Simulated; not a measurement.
Computed with DFT PBE, scalar-relativistic, plane waves, PAW. Settings: cutoff 420 eV, Γ-centred meshes spaced at most about 0.3 Å⁻¹, and about 0.25 Å⁻¹ or finer for metals (2π included), Gaussian smearing. No spin polarisation.

Temperature and zero-point effects are left out.

Two relaxed structures of TiGa₂S₄:

A. Space group P-3m1 (No. 164), trigonal, a = 3.638 Å, c = 13.419 Å. Around Ti lie 6 S at 2.51 Å; Ga has 4 S at 2.28–2.34 Å; S on its first site has 1 Ga at 2.28 Å and 3 Ti at 2.51 Å; S on its second site has 3 Ga at 2.34 Å.

B. Space group P3m1 (No. 156), trigonal, a = 3.538 Å, c = 15.483 Å. Around Ti lie 6 S at 2.46 Å; around Ga on its first site lie 3 S at 2.33 Å and 1 Ga at 2.47 Å; around Ga on its second site lie 3 S at 2.33 Å and 1 Ga at 2.47 Å; around S on its first site lie 3 Ga at 2.33 Å; S on its second site is surrounded by 3 Ga at 2.33 Å; 2 more sites not described.

Question: Which would you expect to be lower, and how large is the difference?

Answer: B is lower, by 62 meV/atom. A has space group P-3m1 (No. 164), 22.0 Å³/atom and no gap on its mesh; B has space group P3m1 (No. 156), 24.0 Å³/atom and a gap of 0.42 eV. Counting S atoms around Ga and Ti (those within 1.25 times the shortest such distance or 1.15 times the sum of covalent radii, 1.27 where that leaves under three), A has Ti 6, Ga 4 and B has Ti 6, Ga 3. Both come from invented guesses.

No dispersion correction is applied, so the spacing and binding between layers, chains or molecules are poorly described (P-3m1, P3m1), and this can change margins and order among such cells. Kohn–Sham gaps at this level usually fall short of measured ones. Cells relaxed within their symmetry can be saddle points.
